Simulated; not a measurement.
## A C vacancy in 4H-SiC, 255 atoms, charge +2 (h site)

All numbers come from an electronic-structure code (PAW, plane waves, no spin–orbit coupling) at the single k point (¼, ¼, ¼) without its symmetry partners. The atoms were relaxed with PBEsol in a fixed cell; other functionals are single points on those atoms unless said otherwise. The valence top and gap of the host come from its small cell on a dense mesh, with the band extrema sought between the mesh points, lined up by the mean potential, PBEsol gap 2.12 eV, HSE06 gap 3.14 eV. The charge correction uses an assumed dielectric constant of 9.7.

Cell: a = 12.312 Å, b = 10.663 Å, c = 20.152 Å, α = 90.00°, β = 90.00°, γ = 90.00°.

Nearest atoms after relaxation, from the placed atom (for vacancies from the middle of the vacant sites): Si at 1.98 Å, Si at 1.99 Å, Si at 1.99 Å, Si at 2.02 Å, C at 3.06 Å, C at 3.06 Å, C at 3.06 Å, C at 3.06 Å.

Chemical potentials μ are those of reference phases of the elements at zero temperature by the same functional (the usual solids, diamond for C, grey Sn, and the molecules H2, N2, O2, F2, Cl2, Br2 and S8).

| functional | E(defect) − E(host) − Σ nμ + q·E_VBM (eV) | monopole (eV) | alignment (eV) | formation energy at E_F = VBM (eV) | moment (μB) | wall time, shared host |
| --- | --- | --- | --- | --- | --- | --- |
| PBEsol | 1.79 | 0.53 | -0.14 | 2.18 | 0 (no spin) | 28 s on NVIDIA GB300 (relaxation) |

(1) Estimate the formation energy and moment that HSE06 gives on these atoms.

HSE06 one-electron levels near the gap (the ten most localised at most), from the host's valence top, not corrected for the charge's images:

| level (eV) | spin | filling | atoms sharing it | element of the atom with most weight |
| --- | --- | --- | --- | --- |
| -0.30 | both | 2.00 | 119.2 | spread |
| -0.26 | both | 2.00 | 120.9 | spread |
| -0.24 | both | 2.00 | 156.8 | spread |
| -0.16 | both | 2.00 | 172.5 | spread |
| 0.01 | both | 2.00 | 104.5 | spread |
| 2.40 | both | 0.00 | 10.5 | Si |
| 2.62 | both | 0.00 | 11.8 | Si |
| 2.67 | both | 0.00 | 12.0 | Si |

All elements are taken at their own reference at once; growth conditions shift these energies, within the limits that competing phases set.

One k point and a cell of this size can leave errors of several tenths of an eV in such numbers.

Answers

(1) 1.62 eV at E_F = VBM (1.21 eV before the monopole term 0.53 eV and the alignment -0.12 eV), moment 0 (no spin).
